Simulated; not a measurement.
MgBeS₃ under compression: one row to predict

The structure comes from a proposed guess, relaxed at this level; another structure or a mixture of phases may lie lower.

Theory: DFT PBE, scalar-relativistic, plane waves, PAW. Settings of the last relaxation (5-atom cell): 420 eV, 12×12×4 k points, Gaussian smearing of 0.02 eV, no spin polarisation.

```
Mg Be S
1.0
     3.74591    0.00000    0.00000
    -1.87296    3.24406    0.00000
     0.00000    0.00000    7.45882
Mg Be S
1 1 3
Direct
  0.66667 0.33333 0.20897
  0.33333 0.66667 0.64499
  0.33333 0.66667 0.37918
  0.00000 0.00000 0.02011
  0.00000 0.00000 0.73675
```

The cell was set to several volumes, with shape and atoms relaxed at each where symmetry leaves them free. Pressure is positive in compression, and energies count from the lowest row.

```
row  V (Å³/atom)  P (GPa)  ΔE (meV/atom)  gap on mesh (eV)
  1       15.953    10.60           64.6              1.24
  2       16.496        ?              ?                 ?
  3       17.040     4.48           14.5              1.35
  4       17.584     2.07            3.5              1.40
  5       18.128     0.02            0.0              1.44
  6       18.672    -1.75            3.0              1.47
  7       19.216    -3.25           11.6              1.50
  8       19.941    -4.91           30.2              1.51
```

Question: Find B = −V·ΔP/ΔV from rows 4 and 6 and from rows 1 and 3, and from the two its slope B′ and its value B0 at zero pressure.

Answer: Rows 4 and 6 give −(17.584 + 18.672)/2 × (-1.75 − (2.07))/(18.672 − 17.584) = 63.6 GPa at a mean pressure of 0.16 GPa. Rows 1 and 3 give −(15.953 + 17.040)/2 × (4.48 − (10.60))/(17.040 − 15.953) = 92.9 GPa at a mean pressure of 7.54 GPa. So B′ = (92.9 − 63.6)/(7.54 − (0.16)) = 3.97 and B0 = 63.6 − 3.97 × (0.16) = 63.0 GPa. A third-order Birch–Murnaghan fit to all the energies gives B0 = 63.2 GPa and B′ = 4.2.

Question: Estimate the pressure and energy of row 2.

Answer: From row 5, V0 = 18.128 × (1 + (0.02)/63.0) = 18.134 Å³/atom. Murnaghan's form P = (B0/B′)·[(V0/V)^B′ − 1] gives (63.0/3.97) × [(18.134/16.496)^3.97 − 1] = 7.24 GPa; the computed pressure is 7.30 GPa, so the estimate is off by -0.06 GPa. The work of compression from row 3, with the mean of the two pressures, gives ΔE = 14.5 + (7.24 + 4.48)/2 × (17.040 − 16.496)/160.2 × 1000 = 34.4 meV/atom (1 eV/Å³ = 160.2 GPa); the computed value is 34.3 meV/atom.

Question: Fit the gap against pressure through the other rows and estimate it at the computed pressure of row 2.

Answer: Over the 7 rows the mean pressure is 1.0371 GPa and the mean gap is 1.416 eV. The sums of products of deviations are S_xx = 166.9 and S_xy = -3.021, so the slope is -3.021/166.9 = -0.0181 (r = -1.00, rms misfit 0.01 eV). At 7.30 GPa the line gives 1.416 + (-0.0181) × (7.30 − 1.0371) = 1.30 eV. The computed value is 1.30 eV, so the line is off by 0.00 eV, less than the largest miss among the fitted rows (0.01 eV).

Kohn–Sham gaps at this level usually fall short of measured ones. All volumes keep the k mesh of the relaxed cell. A later test with randomly moved atoms came back to the same energy, though modes that don't fit the test's cell weren't probed.

Wall time of the runs with 5 atoms in the input, where recorded: PBE cell relaxation (2 runs), 12 to 53 s each; PBE fixed-volume relaxation (7 runs), 41 to 61 s each. They ran on one thread of Intel Xeon Platinum 8488C (Sapphire Rapids). Launch command: `dft run input.yaml --threads 1 --pin off --max-ram 2560MiB --backend cpu --events-out ev --progress --plain --runs-dir out`. Each time covers all that its run computed. The hosts were shared, and the program was a development build.
